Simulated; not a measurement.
All numbers below come from DFT PBE, scalar-relativistic, plane waves, PAW. Settings: cutoff 420 eV, Γ-centred meshes spaced at most about 0.3 Å⁻¹, and about 0.25 Å⁻¹ or finer for metals (2π included), Gaussian smearing. Collinear spin in cells that started with moments and kept them past the coarse steps, no spin elsewhere.

All energies are static (0 K, no zero-point motion). All come from trial cells, and lower structures may exist.

Question: These unrelaxed guesses for Si₃NiMo are each relaxed within their symmetry. Order them by the energy at which they end, lowest first.
A.

```
Si Ni Mo
1.0
     4.11192    0.00000    0.00000
     0.00000    4.11192    0.00000
     0.00000    0.00000    4.11192
Si Ni Mo
3 1 1
Direct
  0.50000 0.00000 0.00000
  0.00000 0.50000 0.00000
  0.00000 0.00000 0.50000
  0.00000 0.00000 0.00000
  0.50000 0.50000 0.50000
```

B.

```
Si Ni Mo
1.0
     4.08811    0.00000    0.00000
     0.00000    4.08811    0.00000
     0.00000    0.00000    4.08811
Si Ni Mo
3 1 1
Cartesian
  0.0000 2.0441 2.0441
  2.0441 0.0000 2.0441
  2.0441 2.0441 0.0000
  0.0000 0.0000 0.0000
  2.0441 2.0441 2.0441
```

C.

```
Si Ni Mo
1.0
     3.77413    0.00000    0.00000
    -1.88706    3.26849    0.00000
     0.00000    0.00000    4.48898
Si Ni Mo
3 1 1
Cartesian
  1.8871 0.0000 2.2445
  -0.9435 1.6342 2.2445
  0.9435 1.6342 2.2445
  0.0000 0.0000 2.2445
  0.0000 0.0000 0.0000
```

Answer: A (ends in Pm-3m, antiperovskite type, 0 meV/atom), B (ends in Pm-3m, antiperovskite type, 124 meV/atom), C (ends in P6/mmm, 0.34 eV/atom). Even the lowest end lies +0.82 eV/atom against the elements.

Another magnetic order may lie lower. Trial moments died out on the coarse mesh in Pm-3m and P6/mmm; another magnetic start might hold. Cells relaxed within their symmetry can be saddle points. Some candidate types were left out of the draw beforehand, so a known form may be missing.

Wall-clock times with 5 atoms in the input, where recorded: PBE single point (2 runs), 6.2 to 10 s each; PBE cell relaxation (3 runs), 23 to 94 s each. They ran on one thread of Arm Neoverse V1. Launch command: `dft run input.yaml --threads 1 --pin off --max-ram 2560MiB --backend cpu --events-out ev --progress --plain --runs-dir out`. The times give a sense of scale, and aren't a controlled comparison. The hosts were shared with other jobs. The program was a development build.
